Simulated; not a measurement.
An ordered 4-atom cell of Na2BrF on the rocksalt lattice (R-3m), relaxed with r2SCAN. The symmetry is R-3m (No. 166, trigonal); a = 3.760 Å, c = 18.383 Å in the conventional setting, 18.75 Å³ an atom. F has 6 Na at 2.49 Å; Br has 6 Na at 2.85 Å; Na has 3 F at 2.49 Å and 3 Br at 2.85 Å.

```cif
data_structure
_symmetry_space_group_name_H-M 'P 1'
_symmetry_Int_Tables_number 1
_cell_length_a 6.5008
_cell_length_b 6.5008
_cell_length_c 6.5008
_cell_angle_alpha 33.617
_cell_angle_beta 33.617
_cell_angle_gamma 33.617
_cell_volume 75.01
loop_
_atom_site_label
_atom_site_type_symbol
_atom_site_fract_x
_atom_site_fract_y
_atom_site_fract_z
_atom_site_occupancy
F1 F 0.00000 0.00000 0.00000 1
Br1 Br 0.50000 0.50000 0.50000 1
Na1 Na 0.26734 0.26734 0.26734 1
Na2 Na 0.73266 0.73266 0.73266 1
```

The questions ask for values computed with an electronic-structure code on this geometry. Simulation only: non-magnetic, and no claim that this is the phase found in nature.

Problem. Is there a gap with r2SCAN, and of what kind?

Solution. With r2SCAN the gap is 3.81 eV and direct, at Γ.

Problem. Estimate the gap with PBE on 8×8×8.

Solution. PBE gives a direct gap of 3.16 eV at Γ. The gap differs by -0.65 eV from r2SCAN's.

Problem. How does the gap change from r2SCAN to PBE+SOC (8×8×8)?

Solution. The PBE+SOC gap is direct at Γ: 2.98 eV. Spin-orbit coupling itself accounts for -0.18 eV. The gap differs by -0.83 eV from r2SCAN's.

Problem. What does HSE06 give for the gap (6×6×6 mesh)?

Solution. HSE06 gives a direct gap of 4.42 eV at Γ. The gap differs by +0.61 eV from r2SCAN's.

Problem. How does the gap change from r2SCAN to PBE0 (6×6×6)?

Solution. PBE0 gives a direct gap of 5.14 eV at Γ. The gap differs by +1.33 eV from r2SCAN's.

Problem. What does G0W0@PBE with 223 empty bands, a screening cutoff of 120 eV and a 4×4×4 mesh give?

Solution. 5.85 eV (PBE's gap over the path plus the quasiparticle shift read on the mesh). G0W0 moves the gap on the mesh from 3.16 eV (PBE) to 5.85 eV (direct at Γ). Renormalisation factors Z lie between 0.80 and 0.86. No extrapolation in bands, cutoff or mesh was made for G0W0.

Only the levels marked +SOC include spin-orbit coupling.

Time and hardware: 8 timed runs behind this (inputs of 4 atoms) needed 4.8 s to 4.5 min of wall time each (median 36 s), on 2 threads (processor not recorded). Among them: PBE band structure, 4.8 s; r2SCAN single point, 7.5 s; PBE relaxation, 29 s; r2SCAN relaxation, 34 s; PBE0 single point, 4.3 min; HSE06 single point, 4.5 min. This isn't a like-for-like benchmark. The program was a development build.
